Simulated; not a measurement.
input.yaml

```yaml
crystal:
  lattice:
    - [0.0, 1.910658928, 1.910658928]
    - [1.910658928, 0.0, 1.910658928]
    - [1.910658928, 1.910658928, 0.0]
  atoms:
    - { symbol: Pt, position: [0.0, 0.0, 0.0] }
hamiltonian:
  xc: revpbe
  pseudopotentials:
    kind: paw
    paw:
      Pt: "pseudopotentials/Pt.paw"
basis:
  ecutwfc: 420
  fft_grid_basis: typed
kpoints:
  mp_grid: { grid: [22, 22, 22], shift: [0, 0, 0] }
magnetization:
  spin_polarized: false
scf:
  occupations: { method: fermi_dirac, width: 0.1 }
output:
  stress: true
```

Output

```
Engine: dft, aarch64-unknown-linux-gnu
Pseudopotentials: kind: paw
Pseudopotential: Pt, paw, valence charge 18, recommended cutoff 420 eV (normal) 
Functional definition: revPBE
  parameter kappa = 1.245
  parameter beta = 0.06672455060314922
  exchange = pbe_x(kappa = kappa, mu = beta*pi^2/3)
  correlation = pbe_c(beta = beta)
Crystal: 1 atoms, lattice volume = 13.950 Å³
Basis set: ecut = 420 eV, 283 PW (Γ)
Bands: 13, of which v1, the nominal top of the filled ones, is band 9 counted from 1 (8 counted from 0)
Symmetry: 48 space group operations
Space group: Fm-3m (ITA 225), of the structure as read, at distance tolerance 2.4e-5 Å
k-points: 328 of 10648
Non-local potential: Pt, projectors of the file, l = 0: 3, l = 1: 2, l = 2: 2, l = 3: 1
PAW form: soft (Blöchl's): semilocal exchange-correlation on the pseudo side does not see the compensation charge
PAW frozen core: Pt, regenerated for the run's functional, and the local potential with it (the file was generated under x = pbe(κ = 0.804, μ = 0.2195149727645171), c = pbe(β = 0.06672455060314922))
PAW one-centre angular grid: Pt, 590 points (default); XC on 64 Gauss nodes
Initial density: superposition of atomic densities (neutral atoms: chi_scale 0, normalization atom), corrected by the library's trained network
Initial wavefunctions: pseudopotential atomic-orbital guess
Functional: x = revpbe(κ = 1.245, μ = 0.2195149727645171), c = pbe(β = 0.06672455060314922)
SCF iter   1: F=—  HF=-12532.630650 eV  |F-HF|=—  |Δ(HF+E_count)|=         —  Δρ=3.48e-3  dr2=6.07e-4  ethr=1.77e-3  ⟨swp⟩=5.0  Hψ=23622  notcnv=0
SCF iter   2: F=—  HF=-12532.630776 eV  |F-HF|=—  |Δ(HF+E_count)|=   1.26e-4  Δρ=1.59e-3  dr2=7.15e-5  ethr=3.37e-6  ⟨swp⟩=2.3  Hψ=8787  notcnv=0
SCF iter   3: F=—  HF=-12532.630887 eV  |F-HF|=—  |Δ(HF+E_count)|=   1.10e-4  Δρ=8.48e-4  dr2=1.49e-5  ethr=3.97e-7  ⟨swp⟩=2.6  Hψ=6404  notcnv=0
SCF iter   4: F=—  HF=-12532.630934 eV  |F-HF|=—  |Δ(HF+E_count)|=   4.73e-5  Δρ=2.84e-4  dr2=1.77e-6  ethr=8.30e-8  ⟨swp⟩=2.2  Hψ=5527  notcnv=0
iter 5 did not close the SCF: its close was put off for the readings that it lacked (scf_convergence_deferred on its scf_iter line)
SCF iter   5: F=-12532.630940 eV  HF=-12532.630939 eV  |F-HF|=1.31e-7  |Δ(HF+E_count)|=   5.58e-6  Δρ=5.00e-5  dr2=8.04e-8  ethr=9.84e-9  ⟨swp⟩=2.0  Hψ=5761  notcnv=0
SCF iter   6: F=-12532.630940 eV  HF=-12532.630940 eV  |F-HF|=1.09e-9  |Δ(HF+E_count)|=   1.49e-7  Δρ=3.80e-6  dr2=3.22e-10  ethr=4.47e-10  ⟨swp⟩=2.4  Hψ=14725  notcnv=0
SCF 1 converged in 6 iterations: F = -12532.630940 eV  dr2 = 3.22e-10
SCF converged after 6 iterations
Free energy (F): -12532.630940 eV
Harris-Foulkes:  -12532.630940 eV  (|F-HF|=1.09e-9)
Internal energy: -12532.583062 eV  (E = F + TS)
E sigma→0 (E₀):  -12532.607001 eV
Entropy (-TS):   -0.047877 eV (-47.877 meV/atom)
Fermi energy:    25.992811 eV
--- Per-component energies (eV) ---
  E_band       = -88.957402
  E_kinetic    = 641.938411
  E_local      = -1357.961061  (includes V_loc(G=0)·N_el)
  E_nonlocal   = 199.425409
  E_hartree    = 510.555761
  E_xc         = -263.617011
  E_vxc        = -305.076818  (∫ρ·V_xc dr)
  E_paw        = -9464.045785  (= ΣΔE_a)
  E_vpaw       = -288.394913  (= ΣTr[D̂ρ^β])
  E_aug_tail   = 0.000176  (compensation charges beyond the density's cutoff)
  E_ewald      = -2798.851948
  E_core_change = -0.027013  (= ΣΔE_core)
  E_smearing   = -0.047877  (= −TS)
  E_closure    = 0.000000  (closes the sum)
  Σ components = -12532.630940   (vs F -12532.630940, Δ=0.00e0)
--- Stress (GPa, compression-positive) ---
       42.428863      -0.000000       0.000000
        0.000000      42.428863       0.000000
        0.000000       0.000000      42.428863
  P = ⅓ Tr σ = 42.4289 GPa (424.289 kbar)
```

A run of the revPBE equation of state behind this took 1.6 s on 4 threads (processor not recorded). The program was a development build.
